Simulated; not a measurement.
**Trial structures of Cu₃RhN₄: starts and ends**

Level of theory: DFT PBE, scalar-relativistic, plane waves, PAW. All cells share a 420 eV cutoff and Γ-centred k meshes spaced about 0.3 Å⁻¹ or finer (0.25 for metals, 2π included). Collinear spin in cells that started with moments and kept them past the coarse steps, no spin elsewhere.

Each guess was relaxed in cell and atoms at zero pressure, within the symmetry of its start. Temperature and zero-point effects are left out. Coordination counts N atoms around Cu and Rh (those within 1.25 times the shortest such distance or 1.15 times the sum of covalent radii; a plus sign parts nearer from farther groups; the shortest distance is added where it is long for a bond; a slash parts the counts of unlike sites).

| guess | made from | start group | V start (Å³/atom) | end group | V end (Å³/atom) | coordination at the end | gap on mesh (eV) | largest moment (μB) | E over the lowest end (meV/atom) |
| --- | --- | --- | --- | --- | --- | --- | --- | --- | --- |
| 1 | Al3GaN4 type | P-43m | 9.4 | ? | ? | ? | ? | ? | ? |
| 2 | random cell | P6/mmm | 13.1 | P6/mmm | 13.9 | Cu 2/12 from 3.0 Å, Rh 12+12 from 3.5 Å | 0 | 0.5 | 113 |
| 3 | random cell | Immm | 13.8 | Immm | 13.4 | Cu 4/4+4 from 2.7 Å, Rh 4 | 0 | - | 0 |
| 4 | random cell | P-4m2 | 11.4 | P-4m2 | 22.7 | Cu 2+2 from 3.5 Å/8+8 from 4.2 Å, Rh 4 | 0 | - | 13 |

Guess 1 as it starts:

```cif
data_structure
_symmetry_space_group_name_H-M 'P 1'
_symmetry_Int_Tables_number 1
_cell_length_a 4.2229
_cell_length_b 4.2229
_cell_length_c 4.2229
_cell_angle_alpha 90.000
_cell_angle_beta 90.000
_cell_angle_gamma 90.000
_cell_volume 75.31
loop_
_atom_site_label
_atom_site_type_symbol
_atom_site_fract_x
_atom_site_fract_y
_atom_site_fract_z
_atom_site_occupancy
Cu1 Cu 0.50000 0.50000 0.00000 1
Cu2 Cu 0.50000 0.00000 0.50000 1
Cu3 Cu 0.00000 0.50000 0.50000 1
Rh1 Rh 0.00000 0.00000 0.00000 1
N1 N 0.74416 0.74416 0.25584 1
N2 N 0.74416 0.25584 0.74416 1
N3 N 0.25584 0.74416 0.74416 1
N4 N 0.25584 0.25584 0.25584 1
```

Task: Predict the end of this guess and its energy over the lowest end.

Result: It ends in Cu and Rh ordered on zinc blende sites, space group P-43m (No. 215), with a = 4.501 Å, 11.4 Å³/atom and no gap, without spin. It lies 25 meV/atom over the lowest end, above guess 4 and below guess 2. Counting N atoms around Cu and Rh, this end has Cu 4, Rh 4 and the lowest (guess 3) has Cu 4/4+4 from 2.7 Å, Rh 4. The lowest (guess 3) holds N–N pairs (shortest 1.21 Å); in this end the shortest N–N distance is 3.08 Å.

```
Cu Rh N
1.0
     4.50138    0.00000    0.00000
     0.00000    4.50138    0.00000
     0.00000    0.00000    4.50138
Cu Rh N
3 1 4
Direct
  0.50000 0.50000 0.00000
  0.50000 0.00000 0.50000
  0.00000 0.50000 0.50000
  0.00000 0.00000 0.00000
  0.75805 0.75805 0.24195
  0.75805 0.24195 0.75805
  0.24195 0.75805 0.75805
  0.24195 0.24195 0.24195
```

Energies over the elements count from the elements' standard structures at the same level (N₂ as a molecule), with no fitted energy shifts.

Task: Is the lowest end bound against the elements?

Result: No: its formation energy is +0.76 eV/atom. The separate elements lie lower, so it is unstable against them.

For metals, differences of a few meV/atom aren't resolved. Weakly bound directions are ill-defined at this level, which has no dispersion term (P-4m2), and this can change margins and order among such cells. The magnetic state reached may not be the lowest. Cells relaxed within their symmetry can be saddle points. A lower structure may well exist outside this small set. Some types were kept out of the candidates beforehand, so the set may lack a known form.

Run times: 8 of the runs behind this (inputs of 8 atoms; 3 unconverged or failed) lasted 67 s to 8.4 min of wall time each (median 3.9 min), on one thread of Arm Neoverse V1. Launch command: `dft run input.yaml --threads 1 --pin off --max-ram 2560MiB --backend cpu --events-out ev --progress --plain --runs-dir out`. The hosts were shared, and the program was a development build.
